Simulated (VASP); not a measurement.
# Settings for PbS: relaxation of the atoms

PbS, P1 (no. 1), 8 atoms in the cell. PBE, relaxation of the atoms; PAW potentials Pb_d, S (PBE set). VASP 6.6.1.

Wanted: energy within 1 meV/atom; two shortest distances of each atom within 0.01 Å.

Energy: the end points lie up to 46 meV/atom apart, so some runs ended in another structure or stopped before they left it.

POSCAR:
```
PbS
1.0
   -3.6536590000      3.6536590000      3.6536590000
    3.6536590000     -3.6536590000      3.6536590000
    3.6536590000      3.6536590000     -3.6536590000
Pb S
4 4
Direct
    0.0047850000      0.0069630000      0.0100540000
    0.5066790000      0.4924300000     -0.0047850000
    0.5028290000     -0.0010810000      0.4994060000
   -0.0006840000      0.5085260000      0.5020450000
    0.4877470000      0.4890000000      0.4904600000
   -0.0085340000      0.0034590000      0.5050410000
   -0.0084990000      0.4932170000     -0.0108650000
    0.5156770000      0.0074860000      0.0086430000
```

The series start from Force threshold EDIFFG (eV/Å): -0.02; Electronic threshold EDIFF (eV): 1e-6; Relaxation method: conjugate gradient, POTIM 0.5; Mixing and least electronic steps: default. Each series keeps the choices made before it, and each single choice may use up half of a tolerance.

## Force threshold EDIFFG (eV/Å)

| Force threshold EDIFFG (eV/Å) | Energy less reference (meV/atom) | Two shortest distances of each atom, largest deviation (Å) | Time (s) |
|---|---|---|---|
| -0.1 | 9.0 | 0.099 | 97 |
| -0.05 | 5.8 | 0.077 | 124 |
| -0.03 | 0.1 | 0.007 | 223 |
| -0.02 | 0.0 | 0.004 | 234 |
| -0.01 | 0.0 | 0.003 | 223 |
| -0.005 | 0.0 | 0.000 | 287 |
| -0.002 (reference) | 0.0 | 0.000 | 264 |

Chosen: -0.02, the loosest value from which every tighter one stays within half of the tolerance.

## Electronic threshold EDIFF (eV)

| Electronic threshold EDIFF (eV) | Energy less reference (meV/atom) | Two shortest distances of each atom, largest deviation (Å) |
|---|---|---|
| 0.001 | 4.4 | 0.070 |
| 0.0001 | 0.1 | 0.009 |
| 1e-5 | 0.0 | 0.004 |
| 1e-6 | 0.0 | 0.005 |
| 1e-7 (reference) | 0.0 | 0.000 |

Chosen: 1e-5.

## Relaxation method

| Relaxation method | Energy less reference (meV/atom) | Two shortest distances of each atom, largest deviation (Å) |
|---|---|---|
| conjugate gradient, POTIM 0.5 | 0.0 | 0.000 |
| conjugate gradient, POTIM 0.2 | 0.0 | 0.005 |
| conjugate gradient, POTIM 1.0 | 0.0 | 0.005 |
| quasi-Newton, POTIM 0.5 | 45.2 | 0.342 |
| quasi-Newton, POTIM 0.3, 10 steps kept | 45.5 | 0.378 |
| quasi-Newton, POTIM 0.5, at least 5 electronic steps | 45.5 | 0.376 |
| damped dynamics, POTIM 0.2, SMASS 0.4 | 2.5 | 0.042 |
| damped dynamics, POTIM 0.4, SMASS 0.8 | 2.4 | 0.041 |
| velocity quench, POTIM 0.1 | 0.2 | 0.014 |

Chosen: conjugate gradient, POTIM 1.0; it ran faster than the first row here, though the host's load varied.

## Mixing and least electronic steps

| Mixing and least electronic steps | Energy less reference (meV/atom) | Two shortest distances of each atom, largest deviation (Å) | Time (s) |
|---|---|---|---|
| default | 0.0 | 0.000 | 197 |
| MAXMIX 40 | 0.0 | 0.003 | 222 |
| NELMIN 4 | 0.0 | 0.006 | 236 |
| NELMIN 4, MAXMIX 40 | 0.0 | 0.003 | 212 |
| ALGO Fast | 0.0 | 0.004 | 277 |

Chosen: default; no other choice that stays within half of the tolerance saves 30 % of the time.

## All choices together

| Input | Energy less reference (meV/atom) | Two shortest distances of each atom, largest deviation (Å) | Time (s) |
|---|---|---|---|
| program defaults (naive) | 5.3 | 0.061 | 106 |
| chosen settings | 0.0 | 0.008 | 197 |
| reference settings throughout | 0.0 | 0.000 | 300 |

The tolerance is met.

## The input

INCAR:
```
PREC = Normal ; ENCUT = 300
EDIFF = 1E-5 ; ISMEAR = 0
SIGMA = 0.05 ; LREAL = F
LASPH = T ; NELM = 100
ALGO = Normal ; LWAVE = F
LCHARG = F ; IBRION = 2
NSW = 150 ; ISIF = 2
EDIFFG = -0.02 ; POTIM = 1.0
KPAR = 8
```

KPOINTS:
```
k-points
0
Gamma
  3 3 3
```

Commands:
```
cat potpaw_PBE.64/Pb_d/POTCAR potpaw_PBE.64/S/POTCAR > POTCAR
mpirun -np 8 vasp_std > vasp.out
```

Limits: the start was distorted on purpose (atoms moved at random), so the space group given is the start's and not the crystal's.

The chosen input took VASP 6.6.1 197 s on 8 cores (Intel Xeon 6975P-C (Granite Rapids)), a shared host.

## An input that fails: ionic step far too long

VASP's message: internal error in: us.F  at line: 1398 internal ERROR SETYLM_AUG: -39 -54 18 18 -40 1 -55 If you are not a developer, you should not encounter this problem. Please submit a bug report.

Changes against the starting input:
```
- NELM = 100
- IBRION = 2
- NSW = 150
- POTIM = 0.5
+ NELM = 60
+ IBRION = 3
+ NSW = 30
+ POTIM = 5.0
+ SMASS = 0.4
```
